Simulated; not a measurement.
# Zr/AlN/Mg: conductance against the thickness of the layer, part 6 of 7

Aim: the conductance of Zr/AlN/Mg junctions as the barrier thickens. The lower electrode is Zr hcp(0001), the upper one Mg hcp(0001); the barrier is AlN zinc blende(111) (whole bilayers). In the first transport cell, after relaxation, the nearest pair of electrode and barrier is Zr–N at 2.12 Å, along the normal, at the lower face and Mg–Al at 3.18 Å, at a slant, at the upper one. All share a net of side 3.23 Å, which strains the lower electrode by +0.0 %, the upper one by +1.2 % and the barrier by +3.8 %, against typed lattice constants near PBE's. The first steps treat the bulk electrodes alone.

PBE DFT, plane waves, PAW files (the session's first sound run).

So far, transmission at the Fermi level (a spin, zone mean): step 5 (transmission over a wide range of energy) 0.00133; step 7 (conductance, 28 atoms) 0.00335; step 9 (conductance on a fine mesh, atomic planes in the barrier 12, gap between the …) 9.3e-6; step 10 (conductance, atomic planes in the barrier 14, gap between the electrodes 20.34 Å) 2.3e-6; step 11 (conductance, atomic planes in the barrier 16, gap between the electrodes 22.85 Å) 4.9e-7.

## (12) Conductance on a fine mesh, atomic planes in the barrier 18, gap between the electrodes 25.36 Å

Level of this step: PBE DFT, plane waves, PAW files; ballistic transmission by layer matching between semi-infinite leads.

System of this step: Zr/AlN/Mg. The cell holds 40 atoms: 11 Zr, 9 N, 9 Al and 11 Mg. Its edges and angles: a = 3.230 Å, b = 3.230 Å, c = 91.173 Å, α = 90.0°, β = 90.0°, γ = 120.0°. Regions: left electrode, 11 atoms (11 Zr); barrier, 18 atoms (9 N and 9 Al); right electrode, 11 atoms (11 Mg). Vacuum lies along c.

Barrier layers are added or taken out in the middle, and the relaxed faces stay.

The input, input.yaml:

```yaml
crystal:
  lattice:
    - [3.23, 0.0, 0.0]
    - [-1.615, 2.7972620542, 0.0]
    - [0.0, 0.0, 91.1730838815]
  atoms:
    - { symbol: Zr, position: [0.33333333, 0.66666667, 0.0767770454] }
    - { symbol: Zr, position: [0.0, 0.0, 0.1051757577] }
    - { symbol: Zr, position: [0.33333333, 0.66666667, 0.13357447] }
    - { symbol: Zr, position: [0.0, 0.0, 0.1619731822] }
    - { symbol: Zr, position: [0.33333333, 0.66666667, 0.1903718945] }
    - { symbol: Zr, position: [0.0, 0.0, 0.2187706068] }
    - { symbol: Zr, position: [0.33333333, 0.66666667, 0.2471693191] }
    - { symbol: Zr, position: [0.0, 0.0, 0.2755680314] }
    - { symbol: Zr, position: [0.33333333, 0.66666667, 0.3039667436] }
    - { symbol: Zr, position: [0.0, 0.0, 0.3323654559] }
    - { symbol: Zr, position: [0.33333333, 0.66666667, 0.3627021776] }
    - { symbol: "N", position: [0.33333333, 0.66666667, 0.3859415416] }
    - { symbol: Al, position: [0.66666667, 0.33333333, 0.3919719457] }
    - { symbol: "N", position: [0.66666667, 0.33333333, 0.4130262645] }
    - { symbol: Al, position: [0.0, 0.0, 0.4194888522] }
    - { symbol: "N", position: [0.0, 0.0, 0.4405482281] }
    - { symbol: Al, position: [0.33333333, 0.66666667, 0.4470108158] }
    - { symbol: "N", position: [0.33333333, 0.66666667, 0.4680701917] }
    - { symbol: Al, position: [0.66666667, 0.33333333, 0.4745327794] }
    - { symbol: "N", position: [0.66666667, 0.33333333, 0.4955921553] }
    - { symbol: Al, position: [0.0, 0.0, 0.502054743] }
    - { symbol: "N", position: [0.0, 0.0, 0.5231141189] }
    - { symbol: Al, position: [0.33333333, 0.66666667, 0.5295767066] }
    - { symbol: "N", position: [0.33333333, 0.66666667, 0.5506360825] }
    - { symbol: Al, position: [0.66666667, 0.33333333, 0.5570986702] }
    - { symbol: "N", position: [0.66666667, 0.33333333, 0.5781580461] }
    - { symbol: Al, position: [0.0, 0.0, 0.5846206338] }
    - { symbol: "N", position: [0.0, 0.0, 0.6056800097] }
    - { symbol: Al, position: [0.33333333, 0.66666667, 0.6125200509] }
    - { symbol: Mg, position: [0.66666667, 0.33333333, 0.6408343872] }
    - { symbol: Mg, position: [0.33333333, 0.66666667, 0.6693102629] }
    - { symbol: Mg, position: [0.66666667, 0.33333333, 0.6975227842] }
    - { symbol: Mg, position: [0.33333333, 0.66666667, 0.7257353055] }
    - { symbol: Mg, position: [0.66666667, 0.33333333, 0.7539478268] }
    - { symbol: Mg, position: [0.33333333, 0.66666667, 0.7821603481] }
    - { symbol: Mg, position: [0.66666667, 0.33333333, 0.8103728694] }
    - { symbol: Mg, position: [0.33333333, 0.66666667, 0.8385853907] }
    - { symbol: Mg, position: [0.66666667, 0.33333333, 0.866797912] }
    - { symbol: Mg, position: [0.33333333, 0.66666667, 0.8950104333] }
    - { symbol: Mg, position: [0.66666667, 0.33333333, 0.9232229546] }
kpoints:
  mp_grid: { grid: [12, 12, 1] }
scf:
  occupations: { method: fermi_dirac, width: 0.1 }
  max_iter: 150
hamiltonian:
  xc: pbe
output:
  transmission:
    kmesh: [30, 30]
    e_range: [-0.26, 0.27]
    de: 0.0375
    leads: [[4, 6], [34, 36]]
```

Started as:

```sh
dft run input.yaml --threads 4 --pin off --max-ram 12288MiB --backend cpu --events-out ev --progress --plain --runs-dir out
```

Numbers of over 12 decimals in the logs are rounded to 6 here.

What it wrote:

```text
[...]
Crystal: 40 atoms, lattice volume = 823.763 Å³
Basis set: ecut = 420 eV, 16397 PW (Γ)
Bands: 197, of which v1, the nominal top of the filled ones, is band 157 counted from 1 (156 counted from 0)
Symmetry: 6 space group operations
[...]
k-points: 19 of 144 (time reversal used)
[...]
channels       : 6.711111e-1 a spin
[...]
slowest decay  : 0.0049 /Å at (0.2333, 0.2000)
[...]
filled         : 34.6 meV under the level at which it is neutral
    channels       : 8.877778e-1 a spin
[...]
slowest decay  : 0.0012 /Å at (0.2000, 0.0667)
  junction   : crystal 0 to crystal 1, 19.35 to 68.15 Å
    transmission   : 1.241276e-7 a spin
[...]
resistance     : 9.4370e3 Ω µm² beyond half of each lead's own
[key lines of the parts left out:]
SCF converged after 13 iterations
Free energy (F): -75499.099896 eV
Fermi energy:    7.700737 eV
```

The job ended after 10 min (4 threads of Arm Neoverse V1, shared host; peak memory 4.4 GiB; 28 min of CPU time).

G = 1.1e8 S/m² (1/G = 9437 Ω µm²), 0.25 times the step before of this kind. Apart from band edges and resonances, the largest error estimate is 88 %, from the leads' potential steps. For edges and narrow resonances that could lie between the energies solved the program puts 2227 %, while dropping every other energy moves G by 1.3 %. In the worse lead the potential repeats within 68 meV, which the program flags as too much for a lead, so G carries that doubt.

## (13) Comparing the runs

Times are for 4 threads of Arm Neoverse V1, shared host. The series side by side:

```
no.  gap between the electrodes (Å)  junction conductance (S/m²)  resistance-area product beyond the leads (Ω um²)     time  memory (GiB)
  1                            7.79                      9.56e12                                            0.1031    6 min           3.0
  2                            10.3                      2.30e12                                            0.4329  6.6 min           3.1
  3                           12.81                      2.14e11                                             4.665  6.9 min           3.3
  4                           17.83                       8.06e9                                             124.0  7.6 min           3.8
  5                           20.34                       1.92e9                                             521.1  9.3 min           4.0
  6                           22.85                       4.23e8                                              2364  9.9 min           4.2
  7                           25.36                       1.06e8                                              9437   10 min           4.4
```

The runs together. The transmission, zone mean by energy, zero at the Fermi level:

| energy (eV) | 7.79 | 10.3 | 12.81 | 20.34 | 22.85 | 25.36 |
| --- | --- | --- | --- | --- | --- | --- |
| -0.260 | 0.0161 | 0.00251 | 4.0e-4 | 2.7e-6 | 5.2e-7 | 1.1e-7 |
| -0.223 | 0.0156 | 0.00251 | 4.2e-4 | 3.2e-6 | 6.5e-7 | 1.4e-7 |
| -0.185 | 0.0135 | 0.00206 | 3.2e-4 | 2.0e-6 | 4.1e-7 | 8.4e-8 |
| -0.147 | 0.0122 | 0.00189 | 3.0e-4 | 1.8e-6 | 3.7e-7 | 7.8e-8 |
| -0.110 | 0.0110 | 0.00180 | 2.8e-4 | 2.0e-6 | 4.2e-7 | 9.5e-8 |
| -0.072 | 0.00982 | 0.00174 | 2.7e-4 | 2.0e-6 | 4.4e-7 | 1.0e-7 |
| -0.035 | 0.00927 | 0.00186 | 2.4e-4 | 2.0e-6 | 4.5e-7 | 1.1e-7 |
| 0.003 | 0.0115 | 0.00335 | 2.4e-4 | 2.3e-6 | 4.9e-7 | 1.2e-7 |
| 0.040 | 0.0117 | 0.00267 | 2.4e-4 | 2.3e-6 | 5.3e-7 | 1.4e-7 |
| 0.077 | 0.0113 | 0.00256 | 2.4e-4 | 2.4e-6 | 5.6e-7 | 1.5e-7 |
| 0.115 | 0.0171 | 0.00421 | 3.1e-4 | 2.8e-6 | 6.2e-7 | 1.6e-7 |
| 0.152 | 0.0174 | 0.00409 | 3.4e-4 | 3.0e-6 | 6.8e-7 | 1.8e-7 |
| 0.190 | 0.0211 | 0.00516 | 4.2e-4 | 3.5e-6 | 7.9e-7 | 2.1e-7 |
| 0.228 | 0.0257 | 0.00905 | 5.8e-4 | 4.5e-6 | 9.7e-7 | 2.4e-7 |
| 0.265 | 0.0277 | 0.00636 | 6.7e-4 | 4.9e-6 | 1.1e-6 | 2.8e-7 |

## (14) Decay with thickness

This step: Fit of the logarithm of the conductance against the barrier's thickness, from PBE DFT, plane waves, PAW files.

No new run: the logarithm is fitted against the thickness.

Numbers from this step:

```
decay constant of the conductance : 0.66 Å⁻¹
r.m.s. misfit of ln G             : 0.26
```

From the end points alone, β = ln(9.56e+12 / 1.06e+08) / 17.57 Å = 11.41 / 17.57 Å = 0.65 Å⁻¹. One end point carries an error estimate of 88 %; a factor of 1.9 on it would move β by 0.04 Å⁻¹.

## (15) A repeat with changed settings, 28 atoms

This step: PBE DFT, plane waves, PAW files; ballistic transmission by layer matching between semi-infinite leads; changed: output.transmission.e_range = [1, -1].

System of this step: Zr/AlN/Mg. The cell holds 28 atoms: 11 Zr, 3 N, 3 Al and 11 Mg. Its edges and angles: a = 3.230 Å, b = 3.230 Å, c = 76.118 Å, α = 90.0°, β = 90.0°, γ = 120.0°. Regions: left electrode, 11 atoms (11 Zr); barrier, 6 atoms (3 N and 3 Al); right electrode, 11 atoms (11 Mg). Vacuum lies along c.

The setting was drawn as a possible misstep, on purpose. Where the input is shown as a difference, that is against the step before, not the twin.

The input, input.yaml:

```yaml
crystal:
  lattice:
    - [3.23, 0.0, 0.0]
    - [-1.615, 2.7972620542, 0.0]
    - [0.0, 0.0, 76.1175101062]
  atoms:
    - { symbol: Zr, position: [0.33333333, 0.66666667, 0.0919630712] }
    - { symbol: Zr, position: [0.0, 0.0, 0.1259788735] }
    - { symbol: Zr, position: [0.33333333, 0.66666667, 0.1599946758] }
    - { symbol: Zr, position: [0.0, 0.0, 0.1940104781] }
    - { symbol: Zr, position: [0.33333333, 0.66666667, 0.2280262805] }
    - { symbol: Zr, position: [0.0, 0.0, 0.2620420828] }
    - { symbol: Zr, position: [0.33333333, 0.66666667, 0.2960578851] }
    - { symbol: Zr, position: [0.0, 0.0, 0.3300736874] }
    - { symbol: Zr, position: [0.33333333, 0.66666667, 0.3640894897] }
    - { symbol: Zr, position: [0.0, 0.0, 0.3981052921] }
    - { symbol: Zr, position: [0.33333333, 0.66666667, 0.4344424301] }
    - { symbol: "N", position: [0.33333333, 0.66666667, 0.4622783969] }
    - { symbol: Al, position: [0.66666667, 0.33333333, 0.4695015777] }
    - { symbol: "N", position: [0.66666667, 0.33333333, 0.4947203108] }
    - { symbol: Al, position: [0.0, 0.0, 0.5024611585] }
    - { symbol: "N", position: [0.0, 0.0, 0.527685949] }
    - { symbol: Al, position: [0.33333333, 0.66666667, 0.5358789081] }
    - { symbol: Mg, position: [0.66666667, 0.33333333, 0.5697936454] }
    - { symbol: Mg, position: [0.33333333, 0.66666667, 0.6039018737] }
    - { symbol: Mg, position: [0.66666667, 0.33333333, 0.6376946576] }
    - { symbol: Mg, position: [0.33333333, 0.66666667, 0.6714874415] }
    - { symbol: Mg, position: [0.66666667, 0.33333333, 0.7052802254] }
    - { symbol: Mg, position: [0.33333333, 0.66666667, 0.7390730093] }
    - { symbol: Mg, position: [0.66666667, 0.33333333, 0.7728657932] }
    - { symbol: Mg, position: [0.33333333, 0.66666667, 0.8066585771] }
    - { symbol: Mg, position: [0.66666667, 0.33333333, 0.840451361] }
    - { symbol: Mg, position: [0.33333333, 0.66666667, 0.8742441449] }
    - { symbol: Mg, position: [0.66666667, 0.33333333, 0.9080369288] }
kpoints:
  mp_grid: { grid: [12, 12, 1] }
scf:
  occupations: { method: fermi_dirac, width: 0.1 }
  max_iter: 150
hamiltonian:
  xc: pbe
output:
  transmission:
    kmesh: [12, 12]
    e_range: [1, -1]
    de: 0.1
    leads: [[4, 6], [22, 24]]
  dos: { projected: true, e_range: [-6, 5], de: 0.05 }
  write_potential: true
  write_density: true
  volumetric_format: npy
```

What it wrote:

```text
Error: invalid value for `output.transmission.e_range`: [1, -1] eV must be finite with min < max
```

Run time: 0.06 s. Hardware: 4 threads; peak memory 0.083 GiB.

The program refused the input before any cycle.

The program's message: “Error: invalid value for `output.transmission.e_range`: [1, -1] eV must be finite with min < max”

The change that led to it: output.transmission.e_range = [1, -1].

[end of part 6 of 7]

[Logs are printed without paths, hosts, clocks, repeated set-up lines and the standing remarks that a program may print on its own settings, such as how far it seeks lower states.]

[Hosts, paths, dates, database ids (printed as entryN), source tags and the programs' standing remarks are cut or masked in the printed files.]
